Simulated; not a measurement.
Method: DFT PBE, scalar-relativistic, plane waves, PAW. Cutoff 420 eV, Γ-centred meshes of about 0.25 Å⁻¹ or finer for metals and 0.3 Å⁻¹ for insulators (2π included), Gaussian smearing. Collinear spin where magnetic atoms keep a moment.

A search over trial structures of GdScF3 gave this relaxed cell. It has ferromagnetic moments up to 6.6 μB.

```
CELL_PARAMETERS angstrom
3.72052 0.00000 0.00000
0.00000 3.85411 0.00000
0.00000 0.00000 5.58591
ATOMIC_POSITIONS crystal
Gd 0.00000 0.00000 0.02335
Sc 0.50000 0.50000 0.47252
F 0.50000 0.00000 0.32171
F 0.50000 0.00000 0.76160
F 0.00000 0.50000 0.67083
```

Wave vectors count in units of this cell's reciprocal vectors.

**Question.** Is it a true minimum?

**Answer.** It is unstable on this q mesh. The phonons at Γ go imaginary, to 65i cm⁻¹ at q = (0.00, 0.00, 0.00). (Phonon run: 8×8×6 k mesh, Gaussian smearing of 0.10 eV.) A kick in a repeat of the cell lowered it by 13 meV/atom on a coarse mesh, into Pm, which no converged run confirmed. Gd is surrounded by 4 F at 2.37–2.50 Å, 2 F at 2.76 Å and 4 Sc at 3.67 Å; around Sc lie 4 F at 2.10–2.17 Å, 2 F at 2.51 Å and 4 Gd at 3.67 Å; around F on its first site lie 2 Sc at 2.10 Å, 1 F at 2.46 Å and 2 Gd at 2.50 Å; F on its second site has 2 Gd at 2.37 Å, 1 F at 2.46 Å, 2 Sc at 2.51 Å and 4 F at 2.73 Å; 1 more site not described.

In such compounds of Gd a zero gap at this level may well be an artefact, since no Hubbard U is applied. Phonons of metals hang on the k mesh and the smearing.

Wall-clock times, where recorded: PBE phonon run, 5.5 min on 3 threads; PBE cell relaxation (5 atoms), 6 min on one thread. They ran on AMD EPYC 7R43 (Zen 3). Launch command of the longer: `dft run input.yaml --threads 1 --pin off --max-ram 2560MiB --backend cpu --events-out ev --progress --plain --runs-dir out`. Each time covers all that its run computed. The hosts were shared, and the program was a development build.
